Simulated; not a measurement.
## Equation of state of palladium, hcp

All numbers below come from an electronic-structure code, DFT, revPBE, plane waves (420 eV) with PAW, scalar-relativistic. The PAW files were generated under PBE, with cores re-solved for the functional.

The cell is scaled uniformly from the relaxed one, with fractional coordinates and shape fixed. Energies are extrapolated to zero smearing, pressures are those at the given smearing. Magnetic state: ferromagnetic.

```csv
V (Å³/atom),E − E₀ (meV/atom),P (GPa),sphere moment (μB)
13.862,139.1,26.96,0.17
14.492,56.0,15.56,0.28
15.122,12.6,6.73,0.34
15.752,0.0,-0.09,0.37
16.382,11.1,-5.35,0.39
17.012,40.5,-9.36,0.40
17.642,83.8,-12.41,0.40
```

Question: Fit a third-order Birch-Murnaghan equation.

Answer: V₀ = 15.75 Å³/atom, B₀ = 150 GPa, B₀′ = 5.5.

Timing: 7 timed runs behind this (revPBE equation of state; inputs of 2 atoms) took 6.8 to 11 s of wall time each (median 7.5 s), on 2 threads of Arm Neoverse V1. The hosts were shared with other jobs. The program was a development build.
